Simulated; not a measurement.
## Two states of NbCrF6

```
CELL_PARAMETERS angstrom
0.06540 5.59770 -0.02703
5.64851 0.06540 -0.06177
2.90408 2.85217 -4.19533
ATOMIC_POSITIONS crystal
Nb 0.01204 0.99635 0.98959
Cr 0.49894 0.50085 0.00360
F 0.25199 0.25130 0.99289
F 0.25116 0.75775 0.00058
F 0.74694 0.75505 0.00837
F 0.75883 0.24356 0.00959
F 0.22208 0.22319 0.56868
F 0.77435 0.79303 0.42654
```

Level: r2SCAN, with U_eff = 4.0 eV on Cr d, U_eff = 0.97 eV on Nb d (all-electron-ortho-atomic projectors); 500 eV; 4×4×4 (shifted by 0, 0, 0.5 steps) mesh; fermi-dirac occupations (width 0.1 eV); the program, fixed geometry.

State A: Nb1 up, Cr2 up (collinear spin). State B: Nb1 down, Cr2 up (collinear spin).

Task: Which state is lower, and how do they differ?

Result: State B is lower by 4.1 meV an atom at zero smearing.

```
state  free energy (meV/atom)  largest moment in a small sphere (μB)  net moment (μB/cell)  gap on mesh (eV)  pressure (GPa)  largest force (eV/Å)
    A                     4.1                                   3.16                  5.00              1.25            13.1                  6.12
    B                     0.0                                   3.15                  3.00              1.27            12.9                  6.10
```

Origin: a strained cell with displaced atoms, so it need not be a known compound. Caveats: an odd or shifted mesh can miss the band edges, so this level's true gap may be smaller; atoms or cell far from equilibrium.

Of two timed runs behind this (inputs of 8 atoms), the shorter needed 2.2 min of wall time and the longer 2.3 min, on one thread (processor not recorded). The program was a development build.
